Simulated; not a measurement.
Kick test of a cell of GeCl2

It was reached by relaxing an invented guess, and it needn't be the stable form of this composition.

Theory: DFT PBE+D3(BJ), scalar-relativistic, plane waves, PAW. Settings: cutoff 420 eV, Γ-centred mesh 6×4×2 on the computed 12-atom cell, Gaussian smearing of 0.02 eV; no spin polarisation.

The cell below (12 atoms, space group P-1 (No. 2)) is relaxed within its symmetry.

```
Ge Cl
1.0
     4.09295    0.00000    0.00000
    -0.54326    6.92688    0.00000
    -0.40610   -0.05761   11.89709
Ge Cl
4 8
Cartesian
  0.1552 5.1155 8.8546
  2.8011 1.7291 8.9902
  2.9884 1.7538 3.0425
  0.3425 5.1402 2.9069
  0.3579 0.8095 10.4490
  2.6080 3.8051 10.3439
  2.5982 6.0344 7.3966
  0.3488 3.0375 7.5011
  2.7857 6.0597 1.4480
  0.5356 3.0642 1.5531
  0.5454 0.8349 4.5005
  2.7947 3.8318 4.3960
```

For the test it was strained at random (σ = 1.5 % a component), the atoms were moved at random (σ = 0.10 Å), and all was relaxed again on a coarse 4×2×1 mesh (in the run’s order of axes) with 0.10 eV smearing, with no symmetry imposed.

Question: What happens?

Answer: It returns, within 1 meV/atom of the unmoved cell on that mesh and with the same symmetry when read at 0.1 Å. No instability shows in this cell; modes of other wave vectors, which need another repeat, aren't tested.

Wall-clock times with 12 atoms in the input, where recorded: PBE+D3(BJ) single point, 1.2 s; PBE+D3(BJ) cell relaxation (2 runs), 11 to 14 s each. They ran on 4 threads of Intel Xeon 6975P-C (Granite Rapids). The times give a sense of scale, and aren't a controlled comparison. The hosts were shared, so the times are rough. The program was a development build.
